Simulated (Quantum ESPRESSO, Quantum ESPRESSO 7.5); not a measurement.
# C(111), H on both faces, 5 bilayers against a metal electrode: a series in the charge of the slab

Wanted: a table for C(111), H on both faces, 5 bilayers against a metal electrode against the charge of the slab, and what can be fitted to it.

Calculated with Quantum ESPRESSO 7.5; plane-wave DFT, PBE, GBRV ultrasoft pseudopotentials.

## 1. Starting point

It takes space group Fd-3m (No. 227, cubic). The conventional cell has a = 3.570 Å, b = 3.570 Å, c = 3.570 Å, α = 90.00°, β = 90.00°, γ = 90.00°. Nearest to C lie 4 C at 1.55 Å.

Set-up: The slab is relaxed neutral, then held. ESM with bc3: vacuum below and a metal electrode about 6 Å above the top atoms. Fermi-Dirac smearing of 0.004 Ry and a dense mesh. Charges are set per cell from the starting area. The slabs take the lattice constants of the bulk relaxed by the same program.

Members 2, 3, 4.5, 6, 7 and 8 took the same steps and show in the table alone.

## 2. Relaxing cell and ions of the reference

The bulk crystal is relaxed in cell and atoms; the members are built on its lattice constants.

Contents of ref.vc.in:

```
&control
  prefix = 'ref.vc'
  outdir = './out'
  pseudo_dir = './pseudo'
  nstep = 40
  forc_conv_thr = 0.0003
  calculation = 'vc-relax'
/
&system
  ibrav = 0
  nat = 6
  ntyp = 1
  ecutwfc = 50
  ecutrho = 250
  occupations = 'smearing'
  smearing = 'fd'
  degauss = 0.002
/
&electrons
  conv_thr = 1e-09
  mixing_beta = 0.4
  electron_maxstep = 120
/
&ions
/
&cell
  press_conv_thr = 0.3
/
ATOMIC_SPECIES
  C   12.0110  c_pbe_v1.2.uspp.F.UPF
CELL_PARAMETERS angstrom
  2.52437120883597 0.00000000000000 0.00000000000000
  -1.26218560441799 2.18616959543399 0.00000000000000
  0.00000000000000 0.00000000000000 6.18342138302089
ATOMIC_POSITIONS crystal
  C   0.000000000000 0.000000000000 0.000000000000
  C   0.333333333333 0.666666666667 0.083333333333
  C   0.333333333333 0.666666666667 0.333333333333
  C   0.666666666667 0.333333333333 0.416666666667
  C   0.666666666667 0.333333333333 0.666666666667
  C   0.000000000000 0.000000000000 0.750000000000
K_POINTS automatic
  10 10 4 0 0 0
```

Launch:

```sh
$ OMP_NUM_THREADS=1 mpirun -n 4 pw.x -nk 4 -in ref.vc.in > ref.vc.out
```

Log:

```text
Program PWSCF v.7.5 starts
[citation notice left out]

     Parallel version (MPI & OpenMP), running on       4 processor cores
     Number of MPI processes:                 4
     Threads/MPI process:                     1

     MPI processes distributed on     1 nodes
[...]
Current dimensions of program PWSCF are:
     Max number of different atomic species (ntypx) = 10
     Max number of k-points (npk) =  40000
     Max angular momentum in pseudopotentials (lmaxx) =  4
     Found identity + (  0.3333 -0.3333  0.3333) symmetry
     This is a supercell, fractional translations are disabled
     Message from routine setup:
     using ibrav=0 with symmetry is DISCOURAGED, use correct ibrav instead

     K-points division:     npool     =       4
     Subspace diagonalization in iterative solution of the eigenvalue problem:
     a serial algorithm will be used

     G-vector sticks info
     --------------------
     sticks:   dense  smooth     PW     G-vecs:    dense   smooth      PW
     Sum         385     313     97                15263    11045    1889

     Using Slab Decomposition

     bravais-lattice index     =            0
     lattice parameter (alat)  =       4.7704  a.u.
     unit-cell volume          =     230.2833 (a.u.)^3
     number of atoms/cell      =            6
     number of atomic types    =            1
     number of electrons       =        24.00
     number of Kohn-Sham states=           16
     kinetic-energy cutoff     =      50.0000  Ry
     charge density cutoff     =     250.0000  Ry
     scf convergence threshold =      1.0E-09
     mixing beta               =       0.4000
     number of iterations used =            8  plain     mixing
     energy convergence thresh.=      1.0E-04
     force convergence thresh. =      3.0E-04
     press convergence thresh. =      3.0E-01
     Exchange-correlation= SLA  PW   PBE  PBE
                           (   1   4   3   4   0   0   0)
     nstep                     =           40

     celldm(1)=   4.770370  celldm(2)=   0.000000  celldm(3)=   0.000000
     celldm(4)=   0.000000  celldm(5)=   0.000000  celldm(6)=   0.000000

     crystal axes: (cart. coord. in units of alat)
               a(1) = (   1.000000   0.000000   0.000000 )
               a(2) = (  -0.500000   0.866025   0.000000 )
               a(3) = (   0.000000   0.000000   2.449490 )

     reciprocal axes: (cart. coord. in units 2 pi/alat)
               b(1) = (  1.000000  0.577350 -0.000000 )
               b(2) = (  0.000000  1.154701  0.000000 )
               b(3) = (  0.000000 -0.000000  0.408248 )

     PseudoPot. # 1 for C  read from file:
     ./pseudo/c_pbe_v1.2.uspp.F.UPF
     Pseudo is Ultrasoft + core correction, Zval =  4.0
     Generated by new atomic code, or converted to UPF format
     Using radial grid of  721 points,  4 beta functions with:
                l(1) =   0
                l(2) =   0
                l(3) =   1
                l(4) =   1
     Q(r) pseudized with  8 coefficients,  rinner =    1.100   1.100   1.100

     atomic species   valence    mass     pseudopotential
     C                 4.00    12.01100     C ( 1.00)

      6 Sym. Ops. (no inversion) found

   Cartesian axes

     site n.     atom                  positions (alat units)
         1        C      tau(   1) = (   0.0000000   0.0000000   0.0000000  )
         2        C      tau(   2) = (  -0.0000000   0.5773503   0.2041241  )
         3        C      tau(   3) = (  -0.0000000   0.5773503   0.8164966  )
         4        C      tau(   4) = (   0.5000000   0.2886751   1.0206207  )
         5        C      tau(   5) = (   0.5000000   0.2886751   1.6329932  )
         6        C      tau(   6) = (   0.0000000   0.0000000   1.8371173  )

     number of k points=    50  Fermi-Dirac smearing, width (Ry)=  0.0020
                       cart. coord. in units 2pi/alat
        k(    1) = (   0.0000000   0.0000000   0.0000000), wk =   0.0050000
        k(    2) = (   0.0000000   0.0000000   0.1020621), wk =   0.0100000
        k(    3) = (   0.0000000   0.0000000  -0.2041241), wk =   0.0050000
        k(    4) = (   0.0000000   0.1154701   0.0000000), wk =   0.0300000
        k(    5) = (   0.0000000   0.1154701   0.1020621), wk =   0.0300000
        k(    6) = (   0.0000000   0.1154701  -0.2041241), wk =   0.0300000
        k(    7) = (   0.0000000   0.2309401   0.0000000), wk =   0.0300000
        k(    8) = (   0.0000000   0.2309401   0.1020621), wk =   0.0300000
        k(    9) = (   0.0000000   0.2309401  -0.2041241), wk =   0.0300000
        k(   10) = (   0.0000000   0.3464102   0.0000000), wk =   0.0300000
[...]
k(   50) = (  -0.2000000  -0.4618802   0.1020621), wk =   0.0600000

     Dense  grid:    15263 G-vectors     FFT dimensions: (  25,  25,  60)

     Smooth grid:    11045 G-vectors     FFT dimensions: (  24,  24,  54)

     Estimated max dynamical RAM per process >      18.88 MB

     Estimated total dynamical RAM >      64.33 MB

     Initial potential from superposition of free atoms

     starting charge      23.9998, renormalised to      24.0000
     Starting wfcs are   24 randomized atomic wfcs

     total cpu time spent up to now is        0.5 secs

     per-process dynamical memory:    18.3 Mb

     Self-consistent Calculation

     iteration #  1     ecut=    50.00 Ry     beta= 0.40
     Davidson diagonalization with overlap
     ethr =  1.00E-02,  avg # of iterations =  2.5

     total cpu time spent up to now is        1.1 secs

     total energy              =     -68.90708083 Ry
     estimated scf accuracy    <       0.34012841 Ry

     iteration #  2     ecut=    50.00 Ry     beta= 0.40
[...]
total energy              =     -68.87711114 Ry
     estimated scf accuracy    <       0.09003187 Ry

     iteration #  3     ecut=    50.00 Ry     beta= 0.40
[...]
total energy              =     -68.88504770 Ry
     estimated scf accuracy    <       0.00078791 Ry

     iteration #  4     ecut=    50.00 Ry     beta= 0.40
[...]
total energy              =     -68.88537164 Ry
     estimated scf accuracy    <       0.00008244 Ry

     iteration #  5     ecut=    50.00 Ry     beta= 0.40
[...]
total energy              =     -68.88538740 Ry
     estimated scf accuracy    <       0.00000213 Ry

     iteration #  6     ecut=    50.00 Ry     beta= 0.40
[...]
Sum         385     313     97                15335    11045    1937

     Using Slab Decomposition

     bravais-lattice index     =            0
     lattice parameter (alat)  =       4.7704  a.u.
     unit-cell volume          =     230.5809 (a.u.)^3
     number of atoms/cell      =            6
     number of atomic types    =            1
     number of electrons       =        24.00
     number of Kohn-Sham states=           16
     kinetic-energy cutoff     =      50.0000  Ry
     charge density cutoff     =     250.0000  Ry
     scf convergence threshold =      1.0E-09
     mixing beta               =       0.4000
     number of iterations used =            8  plain     mixing
     press convergence thresh. =      3.0E-01
     Exchange-correlation= SLA  PW   PBE  PBE
                           (   1   4   3   4   0   0   0)

     celldm(1)=   4.770370  celldm(2)=   0.000000  celldm(3)=   0.000000
     celldm(4)=   0.000000  celldm(5)=   0.000000  celldm(6)=   0.000000

     crystal axes: (cart. coord. in units of alat)
               a(1) = (   1.000433   0.000000   0.000000 )
               a(2) = (  -0.500216   0.866400   0.000000 )
               a(3) = (   0.000000   0.000000   2.450533 )

     reciprocal axes: (cart. coord. in units 2 pi/alat)
               b(1) = (  0.999567  0.577100 -0.000000 )
               b(2) = ( -0.000000  1.154201  0.000000 )
               b(3) = (  0.000000 -0.000000  0.408074 )

     PseudoPot. # 1 for C  read from file:
     ./pseudo/c_pbe_v1.2.uspp.F.UPF
     Pseudo is Ultrasoft + core correction, Zval =  4.0
     Generated by new atomic code, or converted to UPF format
     Using radial grid of  721 points,  4 beta functions with:
                l(1) =   0
                l(2) =   0
                l(3) =   1
                l(4) =   1
     Q(r) pseudized with  8 coefficients,  rinner =    1.100   1.100   1.100

     atomic species   valence    mass     pseudopotential
     C                 4.00    12.01100     C ( 1.00)

      6 Sym. Ops. (no inversion) found

   Cartesian axes

     site n.     atom                  positions (alat units)
         1        C      tau(   1) = (  -0.0000000  -0.0000000   0.0000001  )
         2        C      tau(   2) = (  -0.0000000   0.5776002   0.2042111  )
         3        C      tau(   3) = (  -0.0000000   0.5776002   0.8168446  )
         4        C      tau(   4) = (   0.5002164   0.2888001   1.0210555  )
         5        C      tau(   5) = (   0.5002164   0.2888001   1.6336886  )
         6        C      tau(   6) = (  -0.0000000  -0.0000000   1.8378996  )

     number of k points=    50  Fermi-Dirac smearing, width (Ry)=  0.0020
                       cart. coord. in units 2pi/alat
        k(    1) = (   0.0000000   0.0000000   0.0000000), wk =   0.0050000
        k(    2) = (   0.0000000   0.0000000   0.1020186), wk =   0.0100000
        k(    3) = (   0.0000000   0.0000000  -0.2040372), wk =   0.0050000
        k(    4) = (  -0.0000000   0.1154201   0.0000000), wk =   0.0300000
        k(    5) = (  -0.0000000   0.1154201   0.1020186), wk =   0.0300000
        k(    6) = (  -0.0000000   0.1154201  -0.2040372), wk =   0.0300000
        k(    7) = (  -0.0000000   0.2308402   0.0000000), wk =   0.0300000
        k(    8) = (  -0.0000000   0.2308402   0.1020186), wk =   0.0300000
        k(    9) = (  -0.0000000   0.2308402  -0.2040372), wk =   0.0300000
        k(   10) = (  -0.0000000   0.3462603   0.0000000), wk =   0.0300000
[...]
k(   50) = (  -0.1999135  -0.4616804   0.1020186), wk =   0.0600000

     Dense  grid:    15335 G-vectors     FFT dimensions: (  25,  25,  60)

     Smooth grid:    11045 G-vectors     FFT dimensions: (  24,  24,  54)

     Estimated max dynamical RAM per process >      19.05 MB

     Estimated total dynamical RAM >      64.96 MB

     Initial potential from superposition of free atoms

     starting charge      23.9998, renormalised to      24.0000
     Starting wfcs are   24 randomized atomic wfcs

     total cpu time spent up to now is       11.0 secs

     per-process dynamical memory:    18.3 Mb

     Self-consistent Calculation

     iteration #  1     ecut=    50.00 Ry     beta= 0.40
     Davidson diagonalization with overlap
     c_bands:  1 eigenvalues not converged
     c_bands:  1 eigenvalues not converged
     ethr =  1.00E-06,  avg # of iterations = 16.1

     total cpu time spent up to now is       12.5 secs

     total energy              =     -68.90423228 Ry
     estimated scf accuracy    <       0.34924437 Ry

[...]
iteration #  7     ecut=    50.00 Ry     beta= 0.40
[...]
End of self-consistent calculation

          k = 0.0000 0.0000 0.0000 (  1395 PWs)   bands (ev):

    -8.1258  -5.1214  -5.1214   3.9402   3.9402  10.9619  10.9619  10.9619
    10.9619  13.2725  13.2725  13.2725  18.8538  18.8538  18.8540  21.5337

          k = 0.0000 0.0000 0.1020 (  1412 PWs)   bands (ev):

    -7.9342  -6.4171  -3.5502   1.4441   6.7084  10.6038  10.6038  11.5337
    11.5337  12.0524  12.9515  12.9515  19.2745  19.2745  19.5648  21.0446

          k = 0.0000 0.0000-0.2040 (  1406 PWs)   bands (ev):

    -7.3619  -7.3619  -2.3752  -0.0454   9.5326   9.5326  10.4826  10.4826
    12.2538  12.2538  12.2538  12.2538  20.1896  20.1896  20.1896  20.1896

          k =-0.0000 0.1154 0.0000 (  1379 PWs)   bands (ev):

    -7.8806  -4.8858  -4.8848   4.1069   4.1176   9.3892  10.0511  10.4814
    11.1351  11.8860  12.6313  12.9803  19.0536  19.6583  19.7817  20.5718

          k =-0.0000 0.1154 0.1020 (  1388 PWs)   bands (ev):

    -7.6895  -6.1761  -3.3230   1.6527   6.8135   9.2774  10.4462  10.5095
    11.0862  11.2308  12.0268  12.9359  19.3607  19.8755  19.9777  20.2922

          k =-0.0000 0.1154-0.2040 (  1388 PWs)   bands (ev):

    -7.1186  -7.1184  -2.1585   0.1788   9.4421   9.4924   9.5224  10.0942
    10.4887  11.0891  11.9406  12.5961  19.0055  19.8847  21.0668  21.2683

[...]
the Fermi energy is    16.8245 ev

!    total energy              =     -68.88539481 Ry
     estimated scf accuracy    <          4.2E-10 Ry
     smearing contrib. (-TS)   =      -0.00000000 Ry
     internal energy E=F+TS    =     -68.88539481 Ry

     The total energy is F=E-TS. E is the sum of the following terms:
     one-electron contribution =      24.01929947 Ry
     hartree contribution      =       5.81191817 Ry
     xc contribution           =     -22.09560010 Ry
     ewald contribution        =     -76.62101235 Ry

     convergence has been achieved in   7 iterations

     Forces acting on atoms (cartesian axes, Ry/au):

     atom    1 type  1   force =     0.00000000   -0.00000000    0.00000145
     atom    2 type  1   force =     0.00000000    0.00000000    0.00000009
     atom    3 type  1   force =     0.00000000   -0.00000000    0.00000006
     atom    4 type  1   force =     0.00000000   -0.00000000   -0.00000190
     atom    5 type  1   force =    -0.00000000    0.00000000    0.00000051
     atom    6 type  1   force =     0.00000000   -0.00000000   -0.00000021

     Total force =     0.000002     Total SCF correction =     0.000017
     SCF correction compared to forces is large: reduce conv_thr to get better values

     Computing stress (Cartesian axis) and pressure

          total   stress  (Ry/bohr**3)                   (kbar)     P=        0.00
   0.00000007   0.00000000   0.00000000            0.01        0.00        0.00
   0.00000000   0.00000007   0.00000000            0.00        0.01        0.00
  -0.00000000  -0.00000000  -0.00000013           -0.00       -0.00       -0.02

[...]
=------------------------------------------------------------------------------=
   JOB DONE.
=------------------------------------------------------------------------------=
```

The job ended after 16 s (4 MPI ranks of Arm Neoverse V1, shared host; peak memory 0.22 GiB; 65 s of CPU time).

Little changed from the start: no atom moved by 0.005 Å and no cell edge by 0.1 %.

 The last row is no step: it is a fresh SCF in the final cell with a new plane-wave basis, -0 meV from the row before.

This step gave:

- free energy: -937.2335 eV
- Fermi energy: 16.82 eV

[end of part 1 of 4]

[Logs are printed without paths, hosts, clocks, repeated set-up lines and the standing remarks that a program may print on its own settings, such as how far it seeks lower states.]

[Hosts, paths, dates, database ids (printed as entryN), source tags and the programs' standing remarks are cut or masked in the printed files.]

[Maps of the electrostatic potential energy from the unnamed code leave out the sawtooth potential of an applied field or a dipole correction, so their vacuum need not be flat; planar profiles and work functions include it.]
